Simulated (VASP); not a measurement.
# CuCl in VASP: one cell, several levels of theory, part 2 of 2

VASP 6.6.1, plane waves, PAW.

## Step 3: Single point with r2SCAN

Contents of INCAR:

```
ENCUT = 520.000000
SIGMA = 0.010000
EDIFF = 1.00e-07
ALGO = Normal
METAGGA = R2SCAN
PREC = Accurate
IBRION = -1
ISIF = 2
ISMEAR = 0
NBANDS = 16
NELM = 120
NSW = 0
LASPH = .TRUE.
LCHARG = .FALSE.
LWAVE = .FALSE.
LREAL = .FALSE.
```

Contents of KPOINTS:

```
KPOINTS created by Atomic Simulation Environment
0
Gamma
8 8 8
0 0 0
```

Contents of KPOINTS_OPT:

```
special points
6
Reciprocal
0.0000000000 0.0000000000 0.0000000000 1
-0.5000000000 -0.5000000000 0.0000000000 1
-0.3750000000 -0.3750000000 0.2500000000 1
-0.3750000000 0.0000000000 0.3750000000 1
0.0000000000 0.0000000000 0.5000000000 1
-0.5000000000 -0.2500000000 0.2500000000 1
```

Contents of POSCAR:

```
Cu Cl
 1.0000000000000000
     0.0133937809000000    2.6787561796000001    2.6787561796000001
     2.6787561796000001    0.0133937809000000    2.6787561796000001
     2.6921499605000001    2.6921499605000001    0.0000000000000000
 Cu  Cl
   1   1
Cartesian
 -0.0000000000000000 -0.0000000000000000  0.0086490049873686
  1.3460749802500003  1.3460749802500003  1.3307290848126314
```

Command:

```console
> mpirun -np 1 vasp_std
```

Printed to the terminal (iteration lines stand in OSZICAR):

```text
POSCAR found type information on POSCAR CuCl
 POSCAR found :  2 types and       2 ions
 -----------------------------------------------------------------------------
|                                                                             |
|                                                                             |
|     You enforced a specific xc type in the INCAR file but a different       |
|     I HOPE YOU KNOW WHAT YOU ARE DOING!                                     |
|                                                                             |
 -----------------------------------------------------------------------------

 LDA part: xc-table for (None), standard interpolation
 POSCAR, INCAR and KPOINTS ok, starting setup
 FFT: planning ... GRIDC
 FFT: planning ... GRID_SOFT
 FFT: planning ... GRID
 WAVECAR not read
 entering main loop
 Start KPOINTS_OPT (optional k-point list driver)
k-point batch [1-6\6]
```

OSZICAR:

```text
N       E                     dE             d eps       ncg     rms          rms(c)
DAV:   1     0.100657259119E+03    0.10066E+03   -0.85926E+03  3072   0.140E+03
DAV:   2    -0.127160828423E+02   -0.11337E+03   -0.10280E+03  3376   0.268E+02
DAV:   3    -0.216021194174E+02   -0.88860E+01   -0.87668E+01  3880   0.784E+01
DAV:   4    -0.218115218960E+02   -0.20940E+00   -0.20917E+00  3760   0.117E+01
DAV:   5    -0.218193985636E+02   -0.78767E-02   -0.78762E-02  4288   0.250E+00    0.627E+00
DAV:   6    -0.182889461051E+02    0.35305E+01   -0.50238E+00  3072   0.545E+01    0.443E+00
DAV:   7    -0.179723158648E+02    0.31663E+00   -0.89089E-01  3424   0.274E+01    0.238E+00
DAV:   8    -0.179844276882E+02   -0.12112E-01   -0.30487E-01  3720   0.135E+01    0.120E+00
DAV:   9    -0.179671964276E+02    0.17231E-01   -0.61056E-02  3992   0.706E+00    0.147E-01
DAV:  10    -0.179677819097E+02   -0.58548E-03   -0.33631E-03  3864   0.512E-01    0.118E-01
DAV:  11    -0.179675532466E+02    0.22866E-03   -0.63473E-04  4216   0.451E-01    0.712E-02
DAV:  12    -0.179674597986E+02    0.93448E-04   -0.53910E-04  4960   0.445E-01    0.752E-02
DAV:  13    -0.179674331366E+02    0.26662E-04   -0.13454E-04  4344   0.161E-01    0.420E-02
DAV:  14    -0.179674297583E+02    0.33783E-05   -0.16517E-05  4816   0.970E-02    0.103E-02
DAV:  15    -0.179674292903E+02    0.46795E-06   -0.33662E-06  4912   0.161E-02    0.506E-03
DAV:  16    -0.179674302762E+02   -0.98584E-06   -0.89297E-07  4152   0.114E-02    0.142E-03
DAV:  17    -0.179674301835E+02    0.92694E-07   -0.33567E-08  2096   0.213E-03
   1 F= -.17967430E+02 E0= -.17967430E+02  d E =-.157780E-54
       N       E                     dE             ncg
DAV:   1     0.338825446416E+04   -0.26146E+04      200
DAV:   2     0.271793178395E+04   -0.67032E+03      232
DAV:   3     0.266962982657E+04   -0.48302E+02      256
DAV:   4     0.266857350044E+04   -0.10563E+01      224
DAV:   5     0.266853112871E+04   -0.42372E-01      288
DAV:   6     0.266853038182E+04   -0.74690E-03      232
DAV:   7     0.266853036263E+04   -0.19183E-04      296
DAV:   8     0.266853036138E+04   -0.12516E-05      200
DAV:   9     0.266853036128E+04   -0.96066E-07      200
```

OUTCAR, selected sections:

```text
k-points           NKPTS =     95   k-points in BZ     NKDIM =     95   number of bands    NBANDS=     16

   NELECT =      18.0000    total number of electrons

   dimension x,y,z NGX =    28 NGY =   28 NGZ =   28
   dimension x,y,z NGXF=    56 NGYF=   56 NGZF=   56

  energy-cutoff  :      520.00
  volume of cell :       38.44
      direct lattice vectors                 reciprocal lattice vectors
     0.013393781  2.678756180  2.678756180    -0.187591751  0.187591751  0.186653792
     2.678756180  0.013393781  2.678756180     0.187591751 -0.187591751  0.186653792
     2.692149961  2.692149961  0.000000000     0.185725167  0.185725167 -0.186653792

 k-points in reciprocal lattice and weights: KPOINTS created by Atomic Simulation Env
   0.00000000  0.00000000  0.00000000       0.002
   0.12500000 -0.00000000  0.00000000       0.008
   0.25000000 -0.00000000  0.00000000       0.008
   0.37500000 -0.00000000  0.00000000       0.008
   0.50000000 -0.00000000  0.00000000       0.004
   0.12500000  0.12500000  0.00000000       0.004
   0.25000000  0.12500000  0.00000000       0.008
   0.37500000  0.12500000  0.00000000       0.008
[... 87 more k-points ...]

 E-fermi :   4.1320

 k-point     1 :       0.0000    0.0000    0.0000
  band No.  band energies     occupation
      1     -13.9926      2.00000
      2      -1.3399      2.00000
      3      -1.3083      2.00000
      4      -1.2756      2.00000
      5       2.4497      2.00000
      6       2.4499      2.00000
      7       4.0053      2.00000
      8       4.0151      2.00000
      9       4.0249      2.00000
     10       4.9697      0.00000
     11      11.1406      0.00000
     12      11.2171      0.00000
     13      11.2937      0.00000
     14      16.2671      0.00000
     15      16.2699      0.00000
     16      17.3758      0.00000

 k-point     2 :       0.1250   -0.0000    0.0000
  band No.  band energies     occupation
      1     -13.9259      2.00000
      2      -1.5936      2.00000
      3      -1.3344      2.00000
      4      -1.2947      2.00000
      5       2.4398      2.00000
      6       2.4411      2.00000
      7       3.6565      2.00000
      8       3.9386      2.00000
      9       3.9446      2.00000
     10       5.6190      0.00000
     11      10.8797      0.00000
     12      11.3639      0.00000
     13      11.4524      0.00000
     14      15.6631      0.00000
     15      15.6852      0.00000
     16      17.7245      0.00000

 k-point     3 :       0.2500   -0.0000    0.0000
  band No.  band energies     occupation
      1     -13.7584      2.00000
      2      -2.2467      2.00000
      3      -1.3238      2.00000
      4      -1.2928      2.00000
      5       2.4387      2.00000
      6       2.4445      2.00000
      7       3.1482      2.00000
      8       3.7443      2.00000
      9       3.7530      2.00000
     10       6.6650      0.00000
     11      10.5101      0.00000
     12      11.6910      0.00000
     13      11.7326      0.00000
     14      15.4077      0.00000
     15      15.4815      0.00000
     16      16.7853      0.00000

 k-point     4 :       0.3750   -0.0000    0.0000
  band No.  band energies     occupation
      1     -13.5808      2.00000
      2      -2.8251      2.00000
      3      -1.3169      2.00000
      4      -1.2946      2.00000
      5       2.4829      2.00000
      6       2.4939      2.00000
      7       2.7398      2.00000
      8       3.5186      2.00000
      9       3.5403      2.00000
     10       7.2391      0.00000
     11      10.9078      0.00000
     12      11.6558      0.00000
     13      11.6585      0.00000
     14      16.3664      0.00000
     15      16.4370      0.00000
     16      16.5557      0.00000

 k-point     5 :       0.5000   -0.0000    0.0000
  band No.  band energies     occupation
      1     -13.5040      2.00000
      2      -3.0508      2.00000
      3      -1.3152      2.00000
      4      -1.2965      2.00000
      5       2.5224      2.00000
      6       2.5349      2.00000
      7       2.5833      2.00000
      8       3.4089      2.00000
      9       3.4359      2.00000
     10       7.3380      0.00000
     11      11.3236      0.00000
     12      11.5609      0.00000
     13      11.5669      0.00000
     14      16.4935      0.00000
     15      17.6436      0.00000
     16      17.7730      0.00000

 k-point     6 :       0.1250    0.1250    0.0000
  band No.  band energies     occupation
      1     -13.9047      2.00000
      2      -1.6472      2.00000
      3      -1.3625      2.00000
      4      -1.2961      2.00000
      5       2.3901      2.00000
      6       2.4792      2.00000
      7       3.7350      2.00000
      8       3.8067      2.00000
      9       3.8186      2.00000
     10       5.8406      0.00000
     11      10.5091      0.00000
     12      11.5880      0.00000
     13      11.7188      0.00000
     14      14.5694      0.00000
     15      16.4106      0.00000
     16      18.6844      0.00000

 k-point     7 :       0.2500    0.1250    0.0000
  band No.  band energies     occupation
      1     -13.7715      2.00000
      2      -2.1077      2.00000
      3      -1.3739      2.00000
      4      -1.3256      2.00000
      5       2.3519      2.00000
      6       2.5026      2.00000
      7       3.3000      2.00000
      8       3.6016      2.00000
      9       3.7111      2.00000
     10       6.7673      0.00000
     11      10.1121      0.00000
     12      11.8052      0.00000
     13      12.0435      0.00000
     14      14.1326      0.00000
     15      16.3308      0.00000
     16      18.3910      0.00000

 k-point     8 :       0.3750    0.1250    0.0000
  band No.  band energies     occupation
      1     -13.5962      2.00000
      2      -2.6303      2.00000
      3      -1.3985      2.00000
      4      -1.3653      2.00000
      5       2.3822      2.00000
      6       2.5323      2.00000
      7       2.8259      2.00000
      8       3.3960      2.00000
      9       3.5275      2.00000
     10       7.5884      0.00000
     11      10.2964      0.00000
     12      11.4548      0.00000
     13      12.1430      0.00000
     14      15.1525      0.00000
     15      16.9816      0.00000
     16      17.7068      0.00000

 k-point     9 :       0.5000    0.1250    0.0000
  band No.  band energies     occupation
      1     -13.4832      2.00000
      2      -2.9258      2.00000
      3      -1.4829      2.00000
      4      -1.3400      2.00000
      5       2.4392      2.00000
      6       2.5296      2.00000
      7       2.6054      2.00000
      8       3.3278      2.00000
      9       3.3296      2.00000
     10       7.8534      0.00000
     11      10.4752      0.00000
     12      11.7934      0.00000
     13      11.9687      0.00000
     14      16.3607      0.00000
     15      17.6753      0.00000
     16      17.9322      0.00000

 k-point    10 :      -0.3750    0.1250    0.0000
  band No.  band energies     occupation
      1     -13.5076      2.00000
      2      -2.8554      2.00000
      3      -1.5192      2.00000
      4      -1.3097      2.00000
      5       2.4497      2.00000
      6       2.4998      2.00000
      7       2.6709      2.00000
      8       3.2529      2.00000
      9       3.4724      2.00000
     10       7.8452      0.00000
     11      10.5744      0.00000
     12      11.5227      0.00000
     13      11.9099      0.00000
     14      16.0962      0.00000
     15      17.2118      0.00000
     16      18.1531      0.00000

 k-point    11 :      -0.2500    0.1250    0.0000
  band No.  band energies     occupation
      1     -13.6526      2.00000
      2      -2.4568      2.00000
      3      -1.4813      2.00000
      4      -1.2934      2.00000
      5       2.3841      2.00000
      6       2.5160      2.00000
      7       2.9826      2.00000
      8       3.3636      2.00000
      9       3.7135      2.00000
     10       7.4113      0.00000
     11      10.4418      0.00000
     12      11.2838      0.00000
     13      11.9300      0.00000
     14      14.7279      0.00000
     15      16.7664      0.00000
     16      17.8877      0.00000

 k-point    12 :      -0.1250    0.1250    0.0000
  band No.  band energies     occupation
      1     -13.8247      2.00000
      2      -1.9351      2.00000
      3      -1.3880      2.00000
      4      -1.3045      2.00000
      5       2.3909      2.00000
      6       2.4764      2.00000
      7       3.4317      2.00000
      8       3.6114      2.00000
      9       3.9042      2.00000
     10       6.3943      0.00000
     11      10.5039      0.00000
     12      11.5993      0.00000
     13      11.6263      0.00000
     14      14.6961      0.00000
     15      15.8405      0.00000
     16      18.6027      0.00000

[... the tables of k-points 13 to 95 left out ...]

  Total        0.0180343      0.0180343      0.0166340     -0.0405734      0.0000000      0.0000000
  in kB        0.7516077      0.7516077      0.6932497     -1.6909591      0.0000000      0.0000000
  external PRESSURE =       0.7321550 kB  Pullay stress =       0.0000000 kB

 POSITION                                       TOTAL-FORCE (eV/Angst)
 -----------------------------------------------------------------------------------
      2.69215      2.69215      0.00865         0.000000      0.000000      0.001053
      1.34607      1.34607      1.33073         0.000000      0.000000     -0.001053
 -----------------------------------------------------------------------------------
    total drift:                                0.000033      0.000033     -0.004181

  FREE ENERGIE OF THE ION-ELECTRON SYSTEM (eV)
  ---------------------------------------------------
  free  energy   TOTEN  =       -17.9674301835 eV

  energy  without entropy=      -17.9674301835  energy(sigma->0) =      -17.96743018
```

It took 3 min on 1 MPI rank of Intel Xeon Platinum 8488C, shared host; peak memory 0.23 GiB.

The levels at the points of KPOINTS_OPT are read from vasprun.xml.

Levels at the named points, in eV from the top of band v (v: the last filled band by count, c: the next):

```
point    v−1      v     c   c+1
    Γ  -0.01   0.00  0.94  7.12
    X  -1.19  -1.19  3.64  4.89
    U  -1.09  -0.94  4.57  5.57
    K  -1.08  -0.94  4.51  5.63
    L  -0.63  -0.61  3.37  7.25
    W  -1.19  -0.84  5.30  5.87
```

r2SCAN gives a direct gap of 0.94 eV at Γ. Pressure: 0.07 GPa; the forces vanish within 0.01 eV/Å.

## Step 4: What came out

What follows sums up all 2 parts.

| level | gap (eV) | pressure (GPa) |
| --- | --- | --- |
| PBE | 0.59 | 2.12 |
| r2SCAN | 0.94 | 0.07 |

**Reading.** The gap spans 0.59 eV (PBE) to 0.94 eV (r2SCAN). The pressure is highest with PBE (2.1 GPa) and lowest with r2SCAN (0.1 GPa), which orders the cells that they would relax to.
